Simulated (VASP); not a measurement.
Here is a VASP 6.6.1 calculation.

INCAR

```
  PREC = Accurate
  ENCUT = 520
  EDIFF = 1E-7
  ISMEAR = -1
  SIGMA = 0.05
  LREAL = False
  LASPH = True
  NELM = 100
  ALGO = Normal
  ISIF = 2
  LWAVE = False
  LCHARG = False
  ISPIN = 2
  MAGMOM = 1 0
  LORBIT = 11
  LMAXMIX = 4
  GGA = PE
  NBANDS = 19
```

Contents of KPOINTS:

```
regular mesh
0
Gamma
  11 11 11
```

The input POSCAR:

```
NiO
1.0
    0.0000000000      2.0621708800      2.0621708800
    2.0621708800      0.0000000000      2.0621708800
    2.0621708800      2.0621708800      0.0000000000
Ni O
1 1
Direct
    0.0000000000      0.0000000000      0.0000000000
    0.7500000000      0.7500000000      0.7500000000
```

Potentials or basis: VASP PAW PBE potentials, release 64 (Ni, O).

Launch:

```console
$ cat potpaw_PBE.64/Ni/POTCAR potpaw_PBE.64/O/POTCAR > POTCAR
$ mpirun -np 1 vasp_std > vasp.out
```

Task: What does it give for the site moments?

Result: Ni +0.80; O +0.18 μB.

Task: Predict the net moment.

Result: 1.01 μB per cell.

Task: Estimate the pressure.

Result: 60.6 GPa.

Caveat: the pressure on the cell as given is tens of GPa; a cell with one magnetic atom can't hold antiferromagnetic order, which such compounds often take.

Time and hardware: the PBE single point behind this (2 atoms in its input) took 78 s (wall time) on one MPI rank of Intel Xeon Platinum 8375C (Ice Lake). The host was shared with other jobs, which can slow a run.
